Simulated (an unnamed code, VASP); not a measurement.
# Cross-check of AlGaP2 (generalised stacking fault on (111) (glide set) of a GaP-AlP solid solution) between VASP and the unnamed code, part 3 of 3

One calculation is typed for both programs; each brings its own data sets. How far apart do they land? Of the first pair: The cell is taken from a series of runs on this material, whose earlier steps may have relaxed, scaled, displaced or heated it; both programs get it as it stands.

VASP 6.6.1 and the unnamed code.

So far. Step 3 (VASP: single point, PBE, pair 1): The run ends at a pressure of 2.43 GPa, with forces up to 1.8 eV/Å. Step 6 (VASP: single point, PBE, start cell, pair 2): The run ends at a pressure of 2.43 GPa, with forces up to 1.8 eV/Å.

### 9. VASP: single point, PBE, pair 3

Level of this step: PBE; plane waves and PAW (Al, P, Ga_d) (VASP).

The same cell, functional, mesh and smearing now go to VASP, with its own data sets.

Input file INCAR:

```
SYSTEM = AlGaP2
PREC = Accurate
ENCUT = 500
EDIFF = 1E-06
NELM = 120
ISMEAR = 0
SIGMA = 0.05
LREAL = Auto
ALGO = Normal
GGA = PE
NBANDS = 288
LORBIT = 11
LWAVE = .FALSE.
LCHARG = .FALSE.
ISIF = 2
LASPH = .TRUE.
GGA_COMPAT = .FALSE.
EFERMI = MIDGAP
KPAR = 2
```

Input file POSCAR:

```
AlGaP2
1.0
    6.6833100000      0.0000000000      0.0000000000
    0.0000000000     11.5758300000      0.0000000000
    0.5569200000      0.0000000000     19.1032600000
Al P Ga
18 36 18
Direct
    0.4576900000      0.1668300000      0.0158500000
    0.2921300000      0.0002900000      0.1823700000
    0.4578300000      0.4996100000      0.0157600000
    0.9580400000      0.3331100000      0.0155200000
    0.6246200000      0.3331000000      0.3492200000
    0.7902100000      0.1664600000      0.6823200000
    0.2907400000      0.9996600000      0.6825800000
    0.7918300000      0.8333900000      0.1822600000
    0.2919100000      0.6661900000      0.1823800000
    0.6248900000      0.6669400000      0.3491000000
    0.4579700000      0.4999800000      0.5156800000
    0.7904800000      0.4998900000      0.6823500000
    0.9573700000      0.3334300000      0.5158600000
    0.2907500000      0.3336300000      0.6825500000
    0.1243700000      0.1665000000      0.8491800000
    0.1250100000      0.8330900000      0.3488400000
    0.4577300000      0.8329200000      0.5159300000
    0.1242300000      0.8334300000      0.8493000000
    0.4603200000      0.1666900000      0.1401400000
    0.7929000000      0.1665500000      0.3070800000
    0.9608500000      0.9999500000      0.1402900000
    0.2933100000      0.9998900000      0.3067100000
    0.6256100000      0.9998800000      0.4739600000
    0.4602600000      0.4998000000      0.1400700000
    0.7920000000      0.4999900000      0.3072900000
    0.9607000000      0.3332600000      0.1398200000
    0.2939700000      0.3331700000      0.3070500000
    0.6266700000      0.3330900000      0.4735400000
    0.1254500000      0.1666600000      0.4738100000
    0.4585900000      0.1666000000      0.6407700000
    0.7941200000      0.1664100000      0.8065400000
    0.9595200000      0.9998700000      0.6405200000
    0.2922400000      0.9999000000      0.8070100000
    0.6258300000      0.0000100000      0.9740000000
    0.4600400000      0.8332200000      0.1407500000
    0.7940700000      0.8333600000      0.3066800000
    0.9606300000      0.6665200000      0.1404500000
    0.2941000000      0.6663700000      0.3066900000
    0.6258800000      0.6665800000      0.4735300000
    0.1266900000      0.4999700000      0.4738100000
    0.4598100000      0.4999800000      0.6400500000
    0.7932400000      0.5000400000      0.8065500000
    0.9593500000      0.3331700000      0.6403800000
    0.2927300000      0.3331700000      0.8069000000
    0.6265000000      0.3331700000      0.9737100000
    0.1272900000      0.1666300000      0.9733700000
    0.1278100000      0.8332900000      0.4731000000
    0.4590700000      0.8332200000      0.6402300000
    0.7934700000      0.8332800000      0.8071000000
    0.9588900000      0.6666500000      0.6406100000
    0.2920800000      0.6666800000      0.8073300000
    0.6259500000      0.6663700000      0.9739200000
    0.1268500000      0.4999100000      0.9737900000
    0.1267600000      0.8332000000      0.9735000000
    0.7914900000      0.1666600000      0.1826000000
    0.9575500000      0.9999000000      0.0159100000
    0.6241900000      0.0000600000      0.3494300000
    0.7913600000      0.4996400000      0.1826700000
    0.2908800000      0.3332700000      0.1827600000
    0.1241800000      0.1663000000      0.3493000000
    0.4565000000      0.1664600000      0.5161100000
    0.9571100000      0.9996900000      0.5159200000
    0.6241100000      0.9998900000      0.8494900000
    0.4574600000      0.8331100000      0.0161700000
    0.9574600000      0.6666500000      0.0160200000
    0.1238900000      0.4999000000      0.3492500000
    0.6243000000      0.3332500000      0.8490700000
    0.7897600000      0.8332400000      0.6827600000
    0.9575300000      0.6669500000      0.5160100000
    0.2901100000      0.6665800000      0.6828800000
    0.6239000000      0.6665600000      0.8494000000
    0.1236300000      0.4999000000      0.8493800000
```

Input file KPOINTS:

```
Automatic mesh
0
Gamma
2 1 1
0 0 0
```

PAW data sets: Al, P and Ga_d (PBE family, release 64).

Run with:

```console
> mpirun -np 8 vasp_std
```

Numbers of over 12 decimals in the logs are rounded to 6 here.

Output:

```text
[... set-up lines as in an earlier step ...]
 entering main loop
       N       E                     dE             d eps       ncg     rms          rms(c)
DAV:   1     0.502257882431E+04    0.50226E+04   -0.16912E+05  1152   0.188E+03
DAV:   2     0.822646655250E+03   -0.41999E+04   -0.40680E+04  1224   0.517E+02
DAV:   3    -0.229292883721E+03   -0.10519E+04   -0.96156E+03  1480   0.196E+02
DAV:   4    -0.351710158419E+03   -0.12242E+03   -0.12015E+03  1488   0.619E+01
[...]
DAV:  16    -0.347866152418E+03   -0.67665E-05   -0.63869E-05  1256   0.337E-02    0.730E-03
DAV:  17    -0.347866153658E+03   -0.12397E-05   -0.18022E-05  1040   0.177E-02    0.645E-03
DAV:  18    -0.347866153753E+03   -0.95497E-07   -0.23770E-06   904   0.754E-03
   1 F= -.34786615E+03 E0= -.34786615E+03  d E =-.215784E-89
```

From OUTCAR (step 9):

```text
 POSITION                                       TOTAL-FORCE (eV/Angst)
 -----------------------------------------------------------------------------------
      3.06771      1.93120      0.30279         0.005290      0.001844     -0.005022
      2.05396      0.00336      3.48386        -0.009661      0.003205      0.002299
      3.06860      5.78340      0.30107         0.005310     -0.003364     -0.003723
      6.41152      3.85602      0.29648         0.001417      0.002292     -0.007058
      4.36902      3.85591      6.67124        -0.006478     -0.003300      0.010061
      5.66122      1.92691     13.03454         0.007335     -0.001420     -0.006012
      2.32325     11.57189     13.03950        -0.003221     -0.007006     -0.000755
      5.39355      9.64718      3.48176        -0.002645     -0.000538      0.005169
      2.05250      7.71170      3.48405        -0.005445     -0.002069      0.003382
      4.37075      7.72038      6.66895        -0.008037      0.005599      0.008005
      3.34795      5.78768      9.85117         0.000631      0.000793      0.001343
      5.66304      5.78664     13.03511         0.002961     -0.001106     -0.006146
      6.68569      3.85973      9.85461        -0.003801     -0.001593      0.002941
      2.32330      3.86204     13.03893        -0.002965      0.006653     -0.007813
[...]
-----------------------------------------------------------------------------------
    total drift:                               -0.054634     -0.004829     -0.043282

  FREE ENERGIE OF THE ION-ELECTRON SYSTEM (eV)
  ---------------------------------------------------
  free  energy   TOTEN  =      -347.8661537533 eV

  energy  without entropy=     -347.8661537533  energy(sigma->0) =     -347.86615375
```

The run ends at a pressure of 1.53 GPa, with forces up to 0.020 eV/Å.

### 10. Comparison

What differs besides the data sets and the points named for the pairs above, as far as they apply: the cutoff is 420 eV in the unnamed code and 500 eV in VASP (PREC = Accurate, projectors in real space). Total energies have different zeros and are not compared.

Compared:

| quantity | unnamed code | VASP | difference |
| --- | --- | --- | --- |
| pressure (GPa) | 1.59 | 1.53 | +0.06 |
| gap on the k mesh (eV) | 1.426 | 1.424 | +0.002 |

The largest component of a force difference here is 9 meV/Å. A gap on the mesh is an upper bound, since the band edges may lie between its points.

### 11. Outcome

| Quantity | Value |
| --- | --- |
| r.m.s. force difference (single point, PBE, pair 1) | 0.82 % of the r.m.s. force |
| r.m.s. force difference (single point, PBE, start cell, pair 2) | 0.83 % of the r.m.s. force |
| difference in gap on the k mesh (single point, PBE, pair 3) | 0.0020 eV |

The r.m.s. force difference is 0.83 % of the r.m.s. force (single point, PBE, start cell, pair 2), within the 3 % picked in this series as the mark of a large difference. 1 further pair of this series is not shown here. Such differences can come from data sets, numerical settings and the points named under the comparisons, not from the functional's error against experiment.

[Lines on the potential files, build, host, timing and source positions are cut from VASP's logs without a mark.]

[Logs are printed without paths, hosts, clocks, repeated set-up lines and the standing remarks that a program may print on its own settings, such as how far it seeks lower states.]

[Hosts, paths, dates, database ids (printed as entryN), source tags and the programs' standing remarks are cut or masked in the printed files.]

[VASP runs that did not converge can be left out without a line of their own.]
